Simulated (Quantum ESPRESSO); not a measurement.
**AlCl: zone-centre phonons under several settings**

```
Al Cl
1.0
     0.00000    2.84863    2.84863
     2.84863    0.00000    2.84863
     2.84863    2.84863    0.00000
Al Cl
1 1
Direct
  0.50000 0.50000 0.50000
  0.00000 0.00000 0.00000
```

The cell was built by a generator and needn't be a form met in nature.

All runs used Quantum ESPRESSO 7.5; k mesh 6 × 6 × 6, shifted; given cell, atoms relaxed; no spin polarisation; occupations smeared at first, fixed for the response.

```csv
level,potentials,cutoff (eV),pressure (GPa),lowest optical mode without the field (cm⁻¹),sum of the Born charges (e)
PBE,SPMS 1.0 PBE,707,5.6,110,0.09
PBE,PseudoDojo 0.4.1 SR PBE standard,789,5.6,109,0.09
PBE,PseudoDojo 0.4 SR PBE stringent,789,5.6,109,0.09
PBE,GBRV 1.5 PBE,612,5.6,109,0.09
PBE,JTH 2.0 PBE,707,5.7,109,0.10
PBE,SSSP 1.3 efficiency PBE,748,5.6,110,0.09
PBE,SG15 PBE 1.2,1020,?,?,?
```

Task: What stands in the row left open?

Result: Pressure 6.0 GPa; lowest optical mode without the field 111 cm⁻¹; sum of the Born charges 0.12 e.

Caveats: the cell is more than 3 GPa from zero pressure, which shifts response properties; this potential file gives levels or pressures that part from those of other sets (some runs).

For the row left open. Caveat: the mesh is thin for the dielectric tensor, Born charges and intensities, which usually come out too large; this potential file gives levels or pressures that part from those of other sets; the cell is more than 3 GPa from zero pressure, which shifts response properties; the Born charges break their sum rule by 0.12 e, a sign of too thin a mesh.

The runs don't all hold the same shells in valence.

Time and hardware: 7 timed runs behind this (PBE phonon) took 78 s to 7.4 min of wall time each (median 2.2 min), on one thread of Intel Xeon 6975P-C (Granite Rapids). The hosts were shared with other jobs, which can slow a run.
